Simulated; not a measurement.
Elements on the sites of an ideal fcc lattice, at a guessed lattice constant:

```
Al Ni Cu Pd
1.0
    -3.79603    3.79603   -3.79603
     3.79603    3.79603    3.79603
     3.79603   -3.79603   -3.79603
Al Ni Cu Pd
4 4 4 4
Cartesian
  3.7960 1.8980 -1.8980
  0.0000 1.8980 -1.8980
  0.0000 0.0000 0.0000
  3.7960 1.8980 1.8980
  1.8980 0.0000 -1.8980
  1.8980 3.7960 -1.8980
  1.8980 1.8980 0.0000
  -1.8980 3.7960 -1.8980
  1.8980 -1.8980 -3.7960
  1.8980 1.8980 -3.7960
  -1.8980 1.8980 -3.7960
  1.8980 3.7960 1.8980
  3.7960 -1.8980 -1.8980
  0.0000 0.0000 -3.7960
  3.7960 0.0000 0.0000
  0.0000 3.7960 0.0000
```

Cell and atoms were relaxed without symmetry on coarser meshes and computed once more. Theory: DFT PBE, scalar-relativistic, plane waves, PAW.

Plane waves to 420 eV, a k mesh through Γ of 4×4×5 on the computed 16-atom cell and Gaussian smearing (0.10 eV); no spin polarisation.

The relaxation ran on 3×3×3 k points with a smearing of 0.1 eV, from sites shaken by 0.02 Å.

Question: What does the relaxation give?

Answer: A volume of 13.04 Å³/atom and no gap on the mesh. The atoms leave their sites by 0.10 Å (root mean square) and 0.16 Å at most, and the cell stretches by up to 1.9 % at fixed volume.

```yaml
crystal:
  lattice:
    - [-3.68645, 3.74882, -3.82560]
    - [3.67524, 3.71374, 3.80174]
    - [3.66954, -3.72496, -3.78482]
  atoms:
    - { symbol: Al, position: [0.48008, 0.72984, 0.72670] }
    - { symbol: Al, position: [0.52090, 0.27660, 0.27030] }
    - { symbol: Al, position: [0.99565, 0.02023, 0.99799] }
    - { symbol: Al, position: [0.99930, 0.73835, 0.26219] }
    - { symbol: Ni, position: [0.23846, 0.23270, 0.47053] }
    - { symbol: Ni, position: [0.74573, 0.75184, 0.51482] }
    - { symbol: Ni, position: [0.25770, 0.49381, 0.24976] }
    - { symbol: Ni, position: [0.73469, 0.22720, 0.99498] }
    - { symbol: Cu, position: [0.25647, 0.01048, 0.76309] }
    - { symbol: Cu, position: [0.76304, 0.51298, 0.76343] }
    - { symbol: Cu, position: [0.75353, 0.00163, 0.24820] }
    - { symbol: Cu, position: [0.24997, 0.76416, 0.00465] }
    - { symbol: Pd, position: [0.00295, 0.25000, 0.75385] }
    - { symbol: Pd, position: [0.48847, 0.99788, 0.49298] }
    - { symbol: Pd, position: [0.00384, 0.50606, 0.49760] }
    - { symbol: Pd, position: [0.51533, 0.51318, 0.00374] }
```

The k mesh is coarse. Spin polarisation was left out, and a magnetic state may lie lower.

Cost: 2 runs of about 25 core-minutes in all (earlier runs that led there not counted), on Arm Neoverse V2 (shared hosts).